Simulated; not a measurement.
Antifluorite Mg2Ge, relaxed with r2SCAN: the symmetry is Fm-3m (No. 225, cubic); conventional cell a = 6.366 Å, 21.50 Å³ an atom. Ge has 8 Mg at 2.76 Å; Mg has 4 Ge at 2.76 Å. It was then strained (isotropic on every length). Unstrained, HSE06 gives 0.512 eV (Γ → X, 6×6×6 mesh), and the band edges keep their places in every row. Stress is positive in compression. No spin polarisation and no zero-point or thermal motion.

```tsv
strain (%)	ln(V/V₀)	ΔE_g, HSE06 (eV)	Δpressure, r2SCAN (GPa)
-4.15	-0.1272	-0.107	+9.17
-2.0	-0.0606	-0.047	+3.82
-1.0	-0.0302	-0.022	+1.79
+1.0	+0.0299	+0.021	-1.57
+2.0	+0.0594	+0.039	-2.94
+3.0	+0.0887	+0.056	-4.13
+4.0	+0.1177	+0.071	-5.17
```

**Question.** Fit ΔE_g = a x + b x² to these rows by least squares, with x = ln(V/V₀).

**Answer.** The normal equations take Σx² = 4.691e-02, Σx³ = 2.565e-04, Σx⁴ = 5.432e-04, ΣxΔE = 3.339e-02 and Σx²ΔE = -3.434e-04, and give a = +0.72 eV, b = -1.0 eV; the largest residual is 0.001 eV. a is the volume deformation potential of this gap.

**Question.** Fit the change of pressure in the same way.

**Answer.** Δpressure = -57.1 x + (116) x² GPa. So B₀ = 57.1 GPa and B′ ≈ 2 × 116/57.1 = 4.1; two terms over so wide a range bias B₀ by a few per cent and B′ by more; the gap's pressure coefficient at zero is −a/B₀ = -13 meV/GPa, with HSE06's a and r2SCAN's B₀.

**Question.** Predict the withheld row at -3.0 % (x = -0.0914).

**Answer.** ΔE_g ≈ +0.72 × (-0.0914) + (-1.0) × (-0.0914)² = -0.074 eV, and Δpressure ≈ +6.19 GPa. The runs give -0.074 eV and +6.13 GPa, off by 0.000 eV and -0.06 GPa.

Spin-orbit coupling is left out.

The meshes of the hybrids are coarse, so their gaps aren't converged to the digits shown.

Wall-clock times with 3 atoms in the input: r2SCAN single point (9 runs), 1.4 to 2.6 s each on 2 to 4 threads; HSE06 single point (9 runs), 22 to 42 s each on 2 to 4 threads, plus one NVIDIA H100 GPU for 6 of the runs. They ran on 2 to 4 threads of AMD EPYC 7R13 (Zen 3) or Intel Xeon 6975P-C (Granite Rapids), where recorded, plus one NVIDIA H100 GPU for 6 of the runs. The times give a sense of scale, and aren't a controlled comparison. Some hosts were shared with other jobs. The program was a development build.
